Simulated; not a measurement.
The calculation used DFT PBE, scalar-relativistic, plane waves, PAW. All cells share a 420 eV cutoff and Γ-centred k meshes spaced at most about 0.3 Å⁻¹ (about 0.25 or finer for metals, 2π included). No spin polarisation in the final relaxations.

All energies are static (0 K, no zero-point motion). All come from trial cells, and lower structures may exist.

**Question.** Which of these relaxed structures of SrAlO is the lowest in energy?
A.

```
CELL_PARAMETERS angstrom
3.59380 0.00000 0.00000
0.00000 3.59380 0.00000
0.00000 0.00000 10.33344
ATOMIC_POSITIONS crystal
Sr 0.50000 0.00000 0.66870
Sr 0.00000 0.50000 0.33130
Al 0.50000 0.00000 0.07997
Al 0.00000 0.50000 0.92003
O 0.50000 0.50000 0.00000
O 0.00000 0.00000 0.00000
```

B.

```
CELL_PARAMETERS angstrom
3.33597 0.00000 0.00000
-1.66798 2.88903 0.00000
0.00000 0.00000 11.14237
ATOMIC_POSITIONS crystal
Sr 0.66667 0.33333 0.75961
Sr 0.33333 0.66667 0.25961
Al 0.00000 0.00000 0.49672
Al 0.00000 0.00000 0.99672
O 0.33333 0.66667 0.58831
O 0.66667 0.33333 0.08831
```

C.

```
CELL_PARAMETERS angstrom
3.29155 0.00000 0.00000
-1.64577 2.85056 0.00000
0.00000 0.00000 5.79833
ATOMIC_POSITIONS crystal
Sr 0.66667 0.33333 0.71496
Al 0.00000 0.00000 0.22712
O 0.33333 0.66667 0.05792
```

D.

```
CELL_PARAMETERS angstrom
3.73890 0.00000 0.00000
0.00000 3.73890 0.00000
0.00000 0.00000 4.00546
ATOMIC_POSITIONS crystal
Sr 0.00000 0.00000 0.00000
Al 0.50000 0.50000 0.50000
O 0.50000 0.50000 0.00000
```

**Answer.** D. It has space group P4/mmm (No. 123); the next, A, with space group P4/nmm (No. 129), lies 135 meV/atom higher. Counting O atoms around Al and Sr (those within 1.25 times the shortest such distance or 1.15 times the sum of covalent radii; the shortest distance is added where it is long for a bond), the lowest has Sr 4, Al 2 and the next has Sr 4 from 3.9 Å, Al 4.

In P4/mmm, P3m1 an odd number of electrons in the primitive cell allows no gap without spin; a larger cell or a magnetic state could open one. A magnetic state wasn't ruled out in cells without spin, among them P3m1. With atoms moved at random, P4/nmm came back. Other cells relaxed within their symmetry can be saddle points. Some candidate types were left out of the draw beforehand, so a known form may be missing.

Run times: 4 of the runs behind this (PBE cell relaxation; inputs of 3 to 6 atoms) took 59 s to 4.1 min of wall time each, on one thread of Intel Xeon at 2.7 GHz. Launch command: `dft run input.yaml --threads 1 --pin off --max-ram 2560MiB --backend cpu --events-out ev --progress --plain --runs-dir out`. The hosts were shared, and the program was a development build.
